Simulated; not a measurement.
# Ti3SiC2: under pressure

Aim: relax Ti3SiC2 at pressures from -1 to 25 GPa within the symmetry of the start, and follow volume, cell shape and gap.

Computed with an electronic-structure code (DFT PBE, scalar-relativistic, plane waves, PAW, unless a step's input says otherwise).

**1. The structure to begin with**

Symmetry: P6_3/mmc, No. 194, hexagonal system. The conventional cell has a = 3.073 Å, b = 3.073 Å, c = 17.730 Å, α = 90.00°, β = 90.00°, γ = 120.00°. Ti (site symmetry -3m) has 6 C at 2.19 Å as nearest neighbours. Around Ti (site symmetry 3m) lie 3 C at 2.09 Å and 3 Si at 2.71 Å. Si (site symmetry -6m2) is surrounded by 6 Ti at 2.71 Å. C (site symmetry 3m) has 6 Ti at 2.09 to 2.19 Å as nearest neighbours.

Coordinates:

```
CELL_PARAMETERS angstrom
3.07253 0.00000 0.00000
-1.53627 2.66089 0.00000
0.00000 0.00000 17.72979
ATOMIC_POSITIONS crystal
Ti 0.00000 0.00000 0.00000
Ti 0.00000 0.00000 0.50000
Ti 0.66667 0.33333 0.13475
Ti 0.33333 0.66667 0.63475
Ti 0.66667 0.33333 0.36525
Ti 0.33333 0.66667 0.86525
Si 0.00000 0.00000 0.25000
Si 0.00000 0.00000 0.75000
C 0.33333 0.66667 0.07229
C 0.66667 0.33333 0.57229
C 0.33333 0.66667 0.42771
C 0.66667 0.33333 0.92771
```

It is the result of an earlier relaxation at this level (volume 12.08 Å³/atom; gap on the mesh: none (metal)).

**2. Target pressure -1 GPa**

File input.yaml:

```yaml
crystal:
  lattice:
    - [3.0827042052, 0.0, 0.0]
    - [-1.5413521026, 2.6697001541, 0.0]
    - [0.0, 0.0, 17.7884939862]
  atoms:
    - { symbol: Ti, position: [0.0, 0.0, 0.0] }
    - { symbol: Ti, position: [0.0, 0.0, 0.5] }
    - { symbol: Ti, position: [0.6666666667, 0.3333333333, 0.1347471513] }
    - { symbol: Ti, position: [0.3333333333, 0.6666666667, 0.6347471513] }
    - { symbol: Ti, position: [0.6666666667, 0.3333333333, 0.3652528487] }
    - { symbol: Ti, position: [0.3333333333, 0.6666666667, 0.8652528487] }
    - { symbol: Si, position: [0.0, 0.0, 0.25] }
    - { symbol: Si, position: [0.0, 0.0, 0.75] }
    - { symbol: C, position: [0.3333333333, 0.6666666667, 0.072289478] }
    - { symbol: C, position: [0.6666666667, 0.3333333333, 0.572289478] }
    - { symbol: C, position: [0.3333333333, 0.6666666667, 0.427710522] }
    - { symbol: C, position: [0.6666666667, 0.3333333333, 0.927710522] }
basis:
  ecutwfc: 420
kpoints:
  mp_grid: { grid: [12, 12, 2] }
hamiltonian:
  xc: pbe
scf:
  occupations: { method: gaussian, width: 0.1 }
output:
  forces: true
  stress: true
  eigenvalues: true
relax:
  adjacent_minimum: "off"
  f_tol: 0.008
  max_steps: 50
  cell: { stress_tol: 0.08, p_target: -1.0 }
```

The run is started by

```bash
$ dft run input.yaml --threads 2 --pin off --max-ram 5120MiB --backend cpu --events-out ev --progress --plain --runs-dir out
```

Further runs follow: target pressure 1 GPa; relaxing at 4 GPa; relaxing at 12 GPa; relaxing at 25 GPa.

Before running it: what results should come out? Wanted: bulk modulus B0; B0'.

As calculated:

| quantity | value |
| --- | --- |
| volume at 25 GPa | 10.84 Å³/atom, V/V0 = 0.898 |
| bulk modulus B0 (third-order Birch-Murnaghan) | 184 GPa |
| B0' | 4.2 |

**Reading.** At 25 GPa the crystal has lost 10.2 % of its volume. A third-order Birch-Murnaghan curve fits the points with B0 = 184 GPa. Other structures may take over in this range; these runs cannot find them.

Run times: 6 timed runs behind this (inputs of 12 atoms) took 44 to 72 s of wall time each (median 54 s), on 2 threads of Arm Neoverse V1 or Intel Xeon Platinum 8488C (Sapphire Rapids). Of these: PBE cell relaxation, 44 s. The hosts were shared, and the program was a development build.
